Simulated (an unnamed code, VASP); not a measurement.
Given: the input of a run of VASP 6.6.1 on ZrS2.

POSCAR

```
ZrS2
1.0
    4.2754000000      0.0000000000      0.0000000000
   -2.1377000000      3.7026100000      0.0000000000
    0.0000000000      0.0000000000      3.6090000000
Zr S
1 2
Direct
    0.6666700000      0.3333300000      0.5000000000
    0.0000000000      0.0000000000      0.5000000000
    0.3333300000      0.6666700000      0.0000000000
```

INCAR.step1

```
SYSTEM = ZrS2
PREC = Accurate
ENCUT = 520
EDIFF = 1E-5
ISMEAR = -1
SIGMA = 0.05
LREAL = .False.
LASPH = .True.
NELM = 80
ALGO = Normal
ISIF = 2
LWAVE = .True.
GGA = PE
```

Contents of INCAR.step2:

```
SYSTEM = ZrS2
PREC = Accurate
ENCUT = 520
EDIFF = 1E-7
ISMEAR = -1
SIGMA = 0.05
LREAL = .False.
LASPH = .True.
NELM = 80
ALGO = Normal
ISIF = 2
LWAVE = .False.
LCHARG = .False.
GGA = PE
LHFCALC = .True.
HFSCREEN = 0.15
AEXX = 0.25
PRECFOCK = Fast
ISTART = 1
```

The input KPOINTS:

```
Automatic mesh
0
Gamma
  4 4 4
  0 0 0
```

Potentials or basis: VASP PAW PBE potentials, release 64 (Zr_sv, S).

The run is started by

```bash
$ cat potpaw_PBE.64/Zr_sv/POTCAR potpaw_PBE.64/S/POTCAR > POTCAR
$ cp INCAR.step1 INCAR
$ mpirun -np 1 vasp_std > vasp.out
$ cp INCAR.step2 INCAR
$ mpirun -np 1 vasp_std > vasp.out
```

Q: Set up the same calculation for the unnamed code. Potentials there: unnamed-code PAW.

A: As run (the cutoff follows the program's own potentials):

input.yaml

```yaml
crystal:
  lattice:
    - [4.2754, 0.0, 0.0]
    - [-2.1377, 3.70261, 0.0]
    - [0.0, 0.0, 3.609]
  atoms:
    - { symbol: Zr, position: [0.66667, 0.33333, 0.5] }
    - { symbol: S, position: [0.0, 0.0, 0.5] }
    - { symbol: S, position: [0.33333, 0.66667, 0.0] }
hamiltonian:
  xc:
    exchange: pbe
    correlation: pbe
    exx: { coeff: 0.25, omega: 0.15 }
  pseudopotentials: { kind: paw }
kpoints:
  mp_grid: { grid: [4, 4, 4] }
scf:
  occupations: { method: fermi_dirac, width: 0.05 }
output:
  forces: true
  stress: true
  eigenvalues: true
```

Potentials or basis: unnamed-code PAW.

The run is started by

```bash
$ dft run input.yaml --threads 2 --pin off --max-ram 5632MiB --backend cpu --events-out ev --progress --plain --runs-dir out
```

Both were run:

|  | VASP | unnamed code | unnamed code less VASP |
| --- | --- | --- | --- |
| gap on the k mesh at the Fermi level (eV) | 0.67 | 0.66 | -0.010 |
| least direct gap on the mesh (eV) | 0.67 | 0.66 | -0.010 |
| pressure (GPa) | -2.4 | -2.3 | +0.18 |
| largest component of the traceless stress (GPa) | 3.35 | 3.35 | -0.003 |

Caveats: the k mesh is coarse (spacing up to 0.44 Å⁻¹), so the values aren't converged, least of all with exact exchange; the PAW data sets were made with another functional, which shifts forces and pressure a little (VASP); the PAW data sets come from PBE, with cores solved anew for the run's functional, which leaves a small shift of forces and pressure (unnamed code); the thresholds are loose for stress (unnamed code). A k mesh can miss the band edges.

Run times:

- unnamed code: 16 s of wall time on 1 NVIDIA H100 GPU, with 2 threads of an AMD EPYC 7R13 (Zen 3).

Each run was timed once on a host shared with other jobs, which can slow it. A time includes anything else that the run computed. The unnamed code was a development build. These times show the scale of the cost.
